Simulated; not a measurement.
Level of theory: DFT PBE, scalar-relativistic, plane waves, PAW. All cells share a 420 eV cutoff and Γ-centred k meshes spaced at most about 0.3 Å⁻¹ (about 0.25 or finer for metals, 2π included). No spin polarisation.

Each guess is relaxed in cell and atoms at zero pressure, on a coarse mesh first where it starts far from rest and then on a converged one. The steps can't lower the symmetry of the start, but it can rise. Energies are static (0 K, no zero-point motion).

Two unrelaxed guesses for Al5C:

Guess 1.

```
CELL_PARAMETERS angstrom
4.02149 0.00000 0.00000
-2.01074 3.48271 0.00000
0.00000 0.00000 4.21920
ATOMIC_POSITIONS crystal
Al 0.33333 0.66667 0.31190
Al 0.33333 0.66667 0.68810
Al 0.66667 0.33333 0.68810
Al 0.66667 0.33333 0.31190
Al 0.00000 0.00000 0.50000
C 0.00000 0.00000 0.00000
```

Guess 2.

```
CELL_PARAMETERS angstrom
0.00000 3.53836 3.53836
3.53836 0.00000 3.53836
3.53836 3.53836 0.00000
ATOMIC_POSITIONS crystal
Al 0.25000 0.25000 0.25000
Al 0.12500 0.62500 0.62500
Al 0.62500 0.62500 0.62500
Al 0.62500 0.12500 0.62500
Al 0.62500 0.62500 0.12500
C 0.00000 0.00000 0.00000
```

Question: Do they relax into the same structure? If not, which is lower?

Answer: No. Guess 1 ends lower, by 152 meV/atom. Guess 1: P6/mmm at 9.8 Å³/atom → P6/mmm at 15.8 Å³/atom; Guess 2: F-43m at 14.8 Å³/atom → F-43m at 16.3 Å³/atom. Counting Al atoms around C (those within 1.25 times the shortest such distance or 1.15 times the sum of covalent radii; a plus sign parts nearer from farther groups; the shortest distance is added where it is long for a bond), the end of guess 1 has C 2+12 from 2.6 Å and the end of guess 2 has C 16 from 3.0 Å. End of guess 1. Conventional cell: a = 4.561 Å, c = 5.254 Å. Around Al on a site of symmetry 3m lie 5 Al at 2.58–2.68 Å, 3 C at 2.93 Å and 3 Al at 2.95 Å; around Al on a site of symmetry 6/mmm lie 2 C at 2.63 Å and 12 Al at 2.95 Å; around C lie 2 Al at 2.63 Å and 12 Al at 2.93 Å. End of guess 2. Conventional cell: a = 7.319 Å. Around Al on a site of symmetry -43m lie 12 Al at 3.03 Å and 4 C at 3.17 Å; around Al on a site of symmetry 3m lie 6 Al at 2.59 Å, 3 Al at 3.03 Å and 3 C at 3.03 Å; C has 16 Al at 3.03–3.17 Å (long contacts).

Ends held by symmetry can be saddle points. Even the lowest of the cells shown lies +0.92 eV/atom against the elements. Some structure types and database cells were kept out of the candidates from the start, so a known form may be missing.
